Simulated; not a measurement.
**Sn₂TeO₃: competing structures**

Theory: DFT PBE, scalar-relativistic, plane waves, PAW. All cells share a 420 eV cutoff and Γ-centred k meshes spaced at most about 0.3 Å⁻¹ (about 0.25 or finer for metals, 2π included). No spin polarisation.

The zero of energy is the elements' standard structures at the same level (O₂ as a molecule); no fitted shifts are applied. The references include grey tin.

These are static total energies at zero pressure. Only the structures computed here compete, so a lower one can exist. For metals, differences of a few meV/atom aren't resolved. Weakly bound directions are ill-defined at this level, which has no dispersion term (P3m1, Immm, P-4m2, P4/mmm at 19.7 Å³/atom), and this can change margins and order among such cells. Spin–orbit coupling, which can matter for Te, is left out. The zero gap of Immm, P4/mmm at 27.8 Å³/atom may come from the functional, which often closes small gaps. The reference form of Te is held partly by dispersion forces, which this level lacks.

Invented guesses were relaxed alike, and ends that match in structure were merged. ΔE counts from the first row. Coordination counts O or Te atoms around Sn (for each partner element, those within 1.25 times its shortest distance or 1.15 times the sum of covalent radii, where it is the nearest in units of that sum or under 1.3; a plus sign parts groups by distance over the sum of covalent radii; a slash parts the counts of unlike sites). The ends were matched against large subsets of the Crystallography Open Database and the Materials Project, so a missing match doesn't prove that a structure is unreported.

| # | reached from | type and space group | atoms | Å³/atom | coordination | ΔE (meV/atom) | gap on mesh (eV) | in databases |
| --- | --- | --- | --- | --- | --- | --- | --- | --- |
| 1 | a cell proposed by chemical analogy | P3m1 (No. 156) | 6 | 21.1 | Sn 3/6 | 0 | 0.00 | no match |
| 2 | Ce3SbAs2 type (Immm) | Immm (No. 71) | 6 | 22.3 | Sn 4 | 81 | 0.00 | no match |
| 3 | a cell proposed by chemical analogy | Amm2 (No. 38) | 6 | 17.6 | Sn 6/6+2 | 101 | 0.00 | no match |
| 4 | Hf2GaSb3 type (P-4m2) | P-4m2 (No. 115) | 6 | 18.2 | Sn 1+4 | 216 | 0.00 | no match |
| 5 | GdCo3B2 type (P6/mmm) | P6/mmm (No. 191) | 6 | 15.5 | Sn 9 | 319 | 0.00 | no match |
| 6 | NaSn2Pd3 type (P6mm) | P6mm (No. 183) | 6 | 18.0 | Sn 3 | 373 | 0.00 | no match |
| 7 | random cell | P4/mmm (No. 123) | 6 | 27.8 | Sn 2+2 | 549 | 0.00 | no match |
| 8 | Pr3MgAl2 type (P4/mmm) | P4/mmm (No. 123) | 6 | 19.7 | Sn 4+4 | 552 | 0.00 | no match |

The lowest: Space group P3m1 (No. 156), trigonal, a = 3.274 Å, c = 13.624 Å. Sn on its first site has 6 O at 2.13–2.14 Å; around Sn on its second site lie 3 O at 2.16 Å, 6 Sn at 3.27 Å and 3 Te at 3.75 Å; around Te lie 6 Te at 3.27 Å and 3 Sn at 3.75 Å; O on its first site is surrounded by 3 Sn at 2.13 Å; O on its second site is surrounded by 3 Sn at 2.14 Å; 1 more site not described. Its energy over the elements is −0.95 eV/atom. It lies below the elements, which doesn't yet make it stable against other compounds or structures. An observed structure of this formula, if there is one, may be missing.

```
Sn Te O
1.0
     3.27421    0.00000    0.00000
    -1.63710    2.83555    0.00000
     0.00000    0.00000   13.62370
Sn Te O
2 1 3
Direct
  0.00000 0.00000 0.04097
  0.00000 0.00000 0.43883
  0.33333 0.66667 0.67658
  0.33333 0.66667 0.11322
  0.66667 0.33333 0.96762
  0.66667 0.33333 0.36279
```

The second: Space group Immm (No. 71), orthorhombic, a = 3.471 Å, b = 4.099 Å, c = 18.780 Å. Sn is surrounded by 4 O at 2.20–2.29 Å; Te is surrounded by 2 O at 2.05 Å; O on a site of symmetry mmm is surrounded by 2 Te at 2.05 Å; O on a site of symmetry mm2 has 4 Sn at 2.20–2.29 Å and 4 O at 2.71 Å. Counting O or Te atoms around Sn, the first has Sn 3/6 and the second has Sn 4. Cells relaxed within their symmetry can be saddle points.

```cif
data_structure
_symmetry_space_group_name_H-M 'Immm'
_symmetry_Int_Tables_number 71
_cell_length_a 3.4708
_cell_length_b 4.0994
_cell_length_c 18.7796
_cell_angle_alpha 90.000
_cell_angle_beta 90.000
_cell_angle_gamma 90.000
_cell_volume 267.20
loop_
_atom_site_label
_atom_site_type_symbol
_atom_site_symmetry_multiplicity
_atom_site_Wyckoff_symbol
_atom_site_fract_x
_atom_site_fract_y
_atom_site_fract_z
_atom_site_occupancy
Sn1 Sn 4 j 0.00000 0.50000 0.68682 1
Te1 Te 2 d 0.00000 0.50000 0.00000 1
O1 O 2 a 0.00000 0.00000 0.00000 1
O2 O 4 i 0.00000 0.00000 0.74120 1
```

Some types were kept out of the candidates beforehand, so the set may lack a known form.
